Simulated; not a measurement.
The elements of this relaxed trial crystal are hidden behind letters.

```
lattice vectors (Å)
   5.1349    0.0000    0.0000
   0.0000    5.1349    0.0000
   0.0000    0.0000    5.1349
fractional positions
X 0.5000 0.5000 0.5000
Z 0.0000 0.0000 0.5000
Z 0.5000 0.0000 0.0000
Z 0.0000 0.5000 0.0000
Q 0.2508 0.2508 0.7492
Q 0.7492 0.2508 0.2508
Q 0.2508 0.7492 0.2508
Q 0.7492 0.7492 0.7492
Q 0.7492 0.7492 0.2508
Q 0.2508 0.7492 0.7492
Q 0.7492 0.2508 0.7492
Q 0.2508 0.2508 0.2508
```

All numbers below come from an electronic-structure code, DFT PBE, scalar-relativistic, plane waves, PAW. Settings of the last relaxation (12-atom cell): 420 eV, 6×6×6 k points, Gaussian smearing of 0.02 eV, no spin polarisation.

```
Space group                               : Pm-3m (No. 221)
Conventional cell                         : a = 5.135 Å
Volume per atom                           : 11.28 Å³
Density                                   : 8.13 g/cm³
Energy over the elements                  : −1.839 eV/atom
Gap on the 6×6×6 mesh of the 12-atom cell : 0.64 eV
```

Energies are uncorrected and count from the elements' standard states at the same level.

**Question.** X is a d-block element of period 6, Z is a p-block element of period 5 and Q is a p-block element of period 2. Which elements are they?

**Answer.** X = Hf, Z = Sn, Q = O, so the formula is HfSn3O8. Density times volume gives a mean mass of 8.13 × 11.28/1.6605 = 55.2 u per atom, and this set has 55.2 u. Around Hf lie 8 O at 2.22 Å; Sn is surrounded by 8 O at 2.23 Å; O has 1 Hf at 2.22 Å, 3 Sn at 2.23 Å and 6 O at 2.56–2.58 Å. Other sets within the hints have nearly the same mass, so mass alone doesn't settle it; this one was computed.

Spin–orbit coupling, which can matter for Hf, is left out. Kohn–Sham gaps at this level usually fall short of measured ones. A structure relaxed within its symmetry needn't be a true minimum. Another cell of HfSn3O8 relaxed alike, in Cm, lies 186 meV/atom lower, so this cell isn't the stable form at this level.

Wall time of the runs with 12 atoms in the input, where recorded: PBE single point, 15 s; PBE cell relaxation (3 runs), 51 s to 13 min each. They ran on one thread of Intel Xeon at 2.5 GHz (Skylake/Cascade Lake). Launch command: `dft run input.yaml --threads 1 --pin off --max-ram 2560MiB --backend cpu --events-out ev --progress --plain --runs-dir out`. The times give a sense of scale, and aren't a controlled comparison. The hosts were shared with other jobs. The program was a development build.
